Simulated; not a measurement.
Ligand exchange: C2H3ClO + AuOH → C2H4O2 + AuCl

Species: C2H3ClO (acetyl chloride) `CC(=O)Cl`, singlet; AuOH `[OH][Au]`, singlet; C2H4O2 (acetic acid) `CC(=O)O`, singlet; AuCl (gold monochloride), singlet. The partners trade Cl for OH: C–Cl and Au–OH bonds give way to C–OH and Au–Cl.

Shapes, held fixed at every level: PBE0-D4/def2-TZVP. Flexible molecules stand in one conformer, not always the lowest. Programs: an electronic-structure code. The zero-point and thermal change to 298 K, harmonic and unscaled (PBE0-D4/def2-TZVP), is +7.4 kJ/mol.

```
              level                    kind  ΔH(298 K) (kJ/mol)  less CCSD(T)/def2-TZVPP core time (sum over the molecules)
      HF/def2-TZVPP            Hartree–Fock              -224.7                    -63.2                                  –
BHLYP-D4/def2-TZVPP           global hybrid              -188.2                    -26.7                               12 s
 PBE0-D4/def2-TZVPP           global hybrid              -168.8                     -7.3                               12 s
 wB97M-V/def2-TZVPP  range-separated hybrid              -173.7                    -12.2                               40 s
   CCSD(T)/def2-SVP   coupled cluster or CI              -171.9                    -10.4                               12 s
      CCSD/def2-SVP   coupled cluster or CI              -180.4                    -18.9                                  –
 CCSD(T)/def2-TZVPP   coupled cluster or CI              -161.5                      0.0                            2.3 min
```

The highest level, CCSD(T)/def2-TZVPP, gives ΔH(298 K) = -161.5 kJ/mol; the levels span -224.7 to -161.5. The column of differences is taken from that level and isn't an error. No measured value is set beside it here. T1 is large for AuOH, AuCl, so single-reference values are less sure there. For atoms past krypton def2 sets carry core potentials with scalar relativity. Correlated rows may include outer-core shells of Au, which these sets cover unevenly. Core time is wall time times threads, on shared x86 and Arm servers, and rough.

Wall time of the runs with 2 to 8 atoms in the input: BHLYP-D4/def2-TZVPP single point (4 runs), 0.8 to 1.5 s each; CCSD(T)/def2-SVP single point (4 runs), 1 to 1.7 s each; PBE0-D4/def2-TZVPP single point (4 runs), 0.81 to 1.4 s each; wB97M-V/def2-TZVPP single point (4 runs), 3.1 to 4.6 s each; CCSD(T)/def2-TZVPP single point (4 runs), 3 to 23 s each; PBE0-D4/def2-TZVP vibrational analysis (4 runs), 8.5 to 43 s each. They ran on 2 to 4 threads of AMD EPYC 7R13 or Arm Neoverse V1 (where recorded). This isn't a like-for-like benchmark. Some hosts were shared with other jobs. The program was a development build.
